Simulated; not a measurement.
## Gradients around a point defect in TiO2 with Bi replacing Ti

Defect: Bi replacing Ti, cell charge -1, 36 atoms; a supercell of TiO2 (rutile type, P4_2/mnm) built from an entry of the Crystallography Open Database (COD), with the ions relaxed around the defect (PBE).

```cif
data_Ti11BiO24
_symmetry_space_group_name_H-M 'Pmmm'
_symmetry_Int_Tables_number 47
_cell_length_a 6.4944
_cell_length_b 6.4944
_cell_length_c 8.8722
_cell_angle_alpha 90.000
_cell_angle_beta 90.000
_cell_angle_gamma 90.000
loop_
_atom_site_label
_atom_site_type_symbol
_atom_site_symmetry_multiplicity
_atom_site_Wyckoff_symbol
_atom_site_fract_x
_atom_site_fract_y
_atom_site_fract_z
Bi Bi 1 a 0.0000 0.0000 0.0000
Ti2 Ti 2 q 0.0000 0.0000 0.3415
Ti4 Ti 1 f 0.5000 0.5000 0.0000
Ti5 Ti 2 t 0.5000 0.5000 0.3344
Ti7 Ti 2 s 0.5000 0.0000 0.1699
Ti8 Ti 1 d 0.5000 0.0000 0.5000
Ti10 Ti 2 r 0.0000 0.5000 0.1700
Ti11 Ti 1 g 0.0000 0.5000 0.5000
O13 O 2 i 0.3251 0.0000 0.0000
O14 O 4 w 0.3047 0.0000 0.3357
O16 O 2 k 0.8057 0.5000 0.0000
O17 O 4 x 0.7999 0.5000 0.3380
O19 O 4 v 0.5000 0.3053 0.1665
O20 O 2 p 0.5000 0.3034 0.5000
O22 O 4 u 0.0000 0.7878 0.1962
O23 O 2 n 0.0000 0.8004 0.5000
```

One atom of each set is listed.

All values are calculated (DFT, r2SCAN, plane waves and PAW, scalar-relativistic, 500 eV cutoff, Γ-centred 3×3×2 k-points, Fermi–Dirac smearing 0.01 eV, cell charge -1), not measured.

C_Q = eQV_zz/h, which is 24.18 MHz for Q = 1 b and V_zz = 10²¹ V/m²; η = (V_xx − V_yy)/V_zz.

Moments used: Q(209Bi) = -516.0 mb; Q(17O) = -25.58 mb; Q(47Ti) = 302.0 mb.

The last gradient column comes from a run on the pure host: its own cell of 6 atoms at the same lattice, r2SCAN, 7×7×11 k-points, ions relaxed with PBE. Small differences can come from the two k-meshes.

(1) List the sites by distance from the defect with their parameters.

## Answers

(1) The run is not spin-polarised.

```tsv
site	atoms alike	distance (Å)	to the next image (Å)	V_zz (10²¹ V/m²)	η	C_Q (MHz)	V_zz (η) in the pure host
Bi	1	0.00	6.49	-21.5	0.67	268	Ti -2.05 (0.10)
O13	2	2.11	4.38	-2.40	0.60	1.49	-2.66 (0.88)
O22	4	2.22	5.40	3.46	0.78	-2.14	-2.66 (0.88)
Ti2	2	3.03	5.84	5.00	0.48	36.5	-2.05 (0.10)
O16	2	3.48	3.48	2.27	0.85	-1.40	-2.66 (0.88)
O14	4	3.58	5.41	-2.61	0.70	1.61	-2.66 (0.88)
Ti7	2	3.58	3.58	-4.88	0.49	-35.6	-2.05 (0.10)
Ti10	2	3.58	3.58	-4.95	0.75	-36.1	-2.05 (0.10)
O19	4	4.08	4.08	-2.52	0.98	1.56	-2.66 (0.88)
Ti8	1	5.50	5.50	-2.32	0.59	-16.9	-2.05 (0.10)
O20	2	5.84	5.84	-3.33	0.71	2.06	-2.66 (0.88)
```

The nearest sites are listed, then the nearest (where missing) and the farthest of each element: 11 of 16 sites, with |V_zz| up to 3.73 on the others.

Against the pure host, among the host's own atoms, the gradient tensor moves most on Ti10 at 3.58 Å, by 6.07 along its most changed direction (V_zz from -2.05 to -4.95, now along another axis); on O20, the farthest listed (5.84 Å), it moves by 0.67. On O22, Ti2, O16 and Ti10 the largest value lies along another axis than in the host, so the two V_zz can't be compared directly.

The impurity has 6 O at 2.11–2.22 Å.

The defect repeats with the cell of 36 atoms, so it feels its images. O16, Ti7, Ti10, O19, Ti8 and O20 lie about as near to a second image as to the first, so V_zz and η there (zeros too) aren't those beside a lone defect. The relaxation keeps the site symmetry mmm of the start, so the impurity can't leave its site; a start off the site could end lower. A uniform background compensates the cell's charge. Spin–orbit coupling is left out, which by the program's warning shifts gradients at and beside heavy atoms such as Bi by some per cent, and by up to a factor of two. The cell keeps the host's lattice, and with the defect in it the r2SCAN pressure is 10 GPa (in a charged cell this depends on the convention for the mean potential). Where η is near 1 the sign of V_zz means little.

Hardware: 1 thread of Arm Neoverse V1 (aarch64; 8 cores open to the job, memory cap 3.0 GiB, no GPU), a shared host with a load of 0.5 a core. Wall time 2.3 min, CPU time 2.3 min, peak memory 1.7 GiB.
